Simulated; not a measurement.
# Gd2O3: single point with the program

System: Gd2O3, 5 atoms in the cell.

Input (lattice in Å, positions in fractions of it; a bare `kind: paw` takes the build's default datasets)
```yaml
crystal:
  lattice:
    - [3.74, 0, 0]
    - [-1.87, 3.238935010154, 0]
    - [0, 0, 5.88]
  atoms:
    - { symbol: Gd, position: [0.333333333333, 0.666666666667, 0.25], spin: 7 }
    - { symbol: Gd, position: [0.666666666667, 0.333333333333, 0.75], spin: -7 }
    - { symbol: O, position: [0, 0, 0] }
    - { symbol: O, position: [0.333333333333, 0.666666666667, 0.645] }
    - { symbol: O, position: [0.666666666667, 0.333333333333, 0.355] }
kpoints:
  mp_grid: { grid: [5, 5, 3] }
hamiltonian:
  xc: hse06
  pseudopotentials: { kind: paw }
scf:
  occupations: { method: fermi_dirac, width: 0.05 }
output:
  forces: true
  stress: true
  eigenvalues: true
magnetization:
  spin_polarized: true
```

Method: HSE06, plane waves, PAW datasets (generated soft set 1) in a development build.

What the run gave

| Quantity | Value |
| --- | --- |
| Plane-wave cutoff used | 420 eV |
| Pressure | -0.48 GPa |
| Largest force | 0.092 eV/Å on Gd1 and Gd2 |
| Net moment | 0.00 μB |
| Gap on the mesh | 5.73 eV |
| Valence electrons | 54 |
| Irreducible k-points | 12 |
| CPU time | about 8 core-minutes on a shared host |

```json
{"atom": "Gd1", "Fx (eV/Å)": "0.000", "Fy (eV/Å)": "0.000", "Fz (eV/Å)": "-0.092", "moment (μB)": "6.85"}
{"atom": "Gd2", "Fx (eV/Å)": "0.000", "Fy (eV/Å)": "0.000", "Fz (eV/Å)": "0.092", "moment (μB)": "-6.85"}
{"atom": "O3", "Fx (eV/Å)": "0.000", "Fy (eV/Å)": "0.000", "Fz (eV/Å)": "0.000", "moment (μB)": "0.00"}
{"atom": "O4", "Fx (eV/Å)": "0.000", "Fy (eV/Å)": "0.000", "Fz (eV/Å)": "0.060", "moment (μB)": "0.01"}
{"atom": "O5", "Fx (eV/Å)": "0.000", "Fy (eV/Å)": "0.000", "Fz (eV/Å)": "-0.060", "moment (μB)": "-0.01"}
```
Site moments are counted near each atom and needn't add up to the net moment.

Stress tensor in GPa, compression positive:
```
-1.03  0.00  0.00
 0.00 -1.03  0.00
 0.00  0.00  0.60
```

The stress includes the program's correction for the finite plane-wave basis.

A gap read on the mesh is an upper bound of this method's gap, since the mesh can miss a band edge. The cell is a model and need not be the structure known for this compound. Spin–orbit coupling is left out; with heavy elements it can shift the gap and split levels by tenths of an eV. With an open f shell the self-consistent state may not be the lowest one.
